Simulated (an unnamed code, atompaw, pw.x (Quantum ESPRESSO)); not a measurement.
## What a changed setting does to a pw.x run (fcc Ru)

Potential: PAW, atompaw 4.2.0.5, PBEsol; core [Kr], reference 4d7 5s0.5 5p0.5; waves: 5s (bound): rc 3.00 bohr; 5s channel at 2.8 Ry: rc 2.65 bohr; 5p (bound): rc 3.00 bohr; 5p channel at 1.1 Ry: rc 3.00 bohr; 4d (bound): rc 3.00 bohr; 4d channel at 3.55 Ry: rc 3.00 bohr; local part: ultrasoft scheme with l = 3 at 0 Ry, radius 2.54 bohr; core correction: smooth core density matched at 1.90 bohr; augmentation: besselshape compensation charge, radius 3.00 bohr; PAW radius 3.00 bohr; waves and projectors: custom rrkj gramschmidtortho.

The reference run (k-mesh 15³, cutoffs 40/400 Ry, Fermi–Dirac 0.01 Ry, mixing_beta 0.4, conv_thr 1e-9, no spin) gives 5.57 GPa at 13.350 Å³/atom, where all-electron LAPW gives 1.19 GPa. This run, with its own iteration cap, changes ecutwfc to 5, a wrong or extreme entry chosen on purpose.

```
&control
  calculation='scf', prefix='x', pseudo_dir='./', outdir='./tmp', tstress=.true., disk_io='none'
/
&system
  ibrav=0, nat=1, ntyp=1, ecutwfc=5, ecutrho=400, nbnd=11,
  occupations='smearing', smearing='fd', degauss=0.01
/
&electrons
  conv_thr=1e-09, mixing_beta=0.4, electron_maxstep=70
/
ATOMIC_SPECIES
Ru 1.0 Ru.UPF
CELL_PARAMETERS angstrom
  0.00000000 1.88285593 1.88285593
  1.88285593 0.00000000 1.88285593
  1.88285593 1.88285593 0.00000000
ATOMIC_POSITIONS crystal
Ru 0.0000 0.0000 0.0000
K_POINTS automatic
15 15 15 0 0 0
```

```bash
pw.x < Ru.scf.in > Ru.scf.out
```

Q: How does the run end?

A: It stops with "memory_report: more bands than PWs!".

```
Message from routine setup:
     using ibrav=0 with symmetry is DISCOURAGED, use correct ibrav instead
     lattice parameter (alat)  =       5.0319  a.u.
     unit-cell volume          =      90.0903 (a.u.)^3
     number of electrons       =         8.00
     number of Kohn-Sham states=           11
     kinetic-energy cutoff     =       5.0000  Ry
     charge density cutoff     =     400.0000  Ry
     scf convergence threshold =      1.0E-09
     Exchange-correlation= SLA PW PSX PSC
     number of k points=   120  Fermi-Dirac smearing, width (Ry)=  0.0100
     Error in routine memory_report (1):
     more bands than PWs!
```

The run took about 0.6 s on one core of a shared host (Intel(R) Xeon(R) Platinum 8124M CPU @ 3.00GHz, 72 threads, 138 GiB, load 17).

The version of Quantum ESPRESSO was 7.5.
